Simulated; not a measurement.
The guess for BeZn2O3 was proposed by analogy with related compounds (Cmc2_1, No. 36). Its size is a guess.

```cif
data_structure
_symmetry_space_group_name_H-M 'Cmc2_1'
_symmetry_Int_Tables_number 36
_cell_length_a 9.2100
_cell_length_b 5.3200
_cell_length_c 4.9500
_cell_angle_alpha 90.000
_cell_angle_beta 90.000
_cell_angle_gamma 90.000
_cell_volume 242.54
loop_
_atom_site_label
_atom_site_type_symbol
_atom_site_symmetry_multiplicity
_atom_site_Wyckoff_symbol
_atom_site_fract_x
_atom_site_fract_y
_atom_site_fract_z
_atom_site_occupancy
Be1 Be 4 a 0.50000 0.33000 0.49200 1
Zn1 Zn 8 b 0.67300 0.84500 0.50000 1
O1 O 8 b 0.64460 0.19230 0.41080 1
O2 O 4 a 0.50000 0.61350 0.34560 1
```

These are results of an electronic-structure code, DFT PBE, scalar-relativistic, plane waves, PAW, not measurements. Cutoff 420 eV, Gaussian smearing, Γ-centred meshes. Cell and atoms relax first on a coarse mesh, the cell is then made exact in the group found at 0.06 to 0.08 Å, and last on a converged mesh; the steps can't lower the symmetry of their start. No spin polarisation.

A guess keeps its type if space group and coordination stay and the shape of the cell changes little (axis ratios within about 15 %, angles within 6°); the volume may change.

Problem. Will the relaxed cell still be of the starting type?

Solution. It keeps its type. The symmetry stays Cmc2_1 (No. 36). The volume per atom grows by 0.9 %, from 10.1 to 10.2 Å³. The shortest distance goes from 1.57 Å (Be–O) to 1.67 Å (Be–O). Counting neighbours within 15 % of an atom's shortest distance, the start has Be 4, O 1/2, Zn 4 and the end Be 4, O 1/2, Zn 4.

Energies over the elements count from the elements' standard structures at the same level (O₂ as a molecule), with no fitted energy shifts.

Problem. At what energy does it end?

Solution. −1.834 eV/atom. Whether it is stable depends on the other phases of the system, which aren't compared here.

The last run used a 6×6×6 mesh for its 12-atom cell and Gaussian smearing of 0.02 eV. A later test with randomly moved atoms came back to the same energy, though modes that don't fit the test's cell weren't probed.

In counts of neighbours, a slash parts the counts of unlike sites.

Of two of the runs behind this (PBE cell relaxation; inputs of 12 atoms), the shorter needed 38 s of wall time and the longer 2.4 min, on one thread of Arm Neoverse V2. Launch command: `dft run input.yaml --threads 1 --pin off --max-ram 2560MiB --backend cpu --events-out ev --progress --plain --runs-dir out`. The hosts were shared with other jobs. The program was a development build.
